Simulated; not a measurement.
Level of theory: DFT PBE, scalar-relativistic, plane waves, PAW. Settings: cutoff 420 eV, Γ-centred meshes spaced at most about 0.3 Å⁻¹, and about 0.25 Å⁻¹ or finer for metals (2π included), Gaussian smearing. No spin polarisation.

Temperature and zero-point effects are left out.

Compare these two cells of BiTe3O2, each relaxed at this level.

A.

```
CELL_PARAMETERS angstrom
7.47373 0.00000 0.00000
-3.73686 6.47244 0.00000
0.00000 0.00000 3.13082
ATOMIC_POSITIONS crystal
Bi 0.00000 0.00000 0.50000
Te 0.00000 0.50000 0.00000
Te 0.50000 0.00000 0.00000
Te 0.50000 0.50000 0.00000
O 0.33333 0.66667 0.00000
O 0.66667 0.33333 0.00000
```

B.

```
CELL_PARAMETERS angstrom
4.42774 0.00000 0.00000
0.00000 4.42774 0.00000
0.00000 0.00000 7.84039
ATOMIC_POSITIONS crystal
Bi 0.00000 0.00000 0.00000
Te 0.00000 0.50000 0.50246
Te 0.50000 0.00000 0.49754
Te 0.50000 0.50000 0.00000
O 0.00000 0.50000 0.74707
O 0.50000 0.00000 0.25293
```

Question: Which form is favoured at zero pressure, and by what margin per atom?

Answer: A is lower, by 27 meV/atom. A has space group P6/mmm (No. 191), 25.2 Å³/atom and no gap on its mesh; B has space group P-4m2 (No. 115), 25.6 Å³/atom and no gap. Counting O atoms around Bi and Te (those within 1.25 times the shortest such distance or 1.15 times the sum of covalent radii, 1.27 where that leaves under three; the shortest distance is added where it exceeds 1.18 times the sum of covalent radii; a slash parts the counts of unlike sites), A has Bi 12 from 4.6 Å, Te 2 and B has Bi 4 from 3.0 Å, Te 1/4 from 3.0 Å. In A, Bi has 2 Bi at 3.13 Å; Te is surrounded by 2 O at 2.16 Å; O is surrounded by 3 Te at 2.16 Å. In B, around Bi lie 4 O at 2.97 Å and 4 Te at 3.13 Å; Te on a site of symmetry 2mm has 1 O at 1.92 Å; around O lie 1 Te at 1.92 Å, 2 Bi at 2.97 Å and 2 Te at 2.97 Å; 1 more site not described. Both come from invented guesses.

The k mesh leaves some 4 meV/atom of noise in the energy of each metallic cell. These runs have no spin–orbit coupling, which can matter for Bi and Te. In P6/mmm, P-4m2 an odd number of electrons in the primitive cell allows no gap without spin; a larger cell or a magnetic state could open one. Cells relaxed within their symmetry can be saddle points.
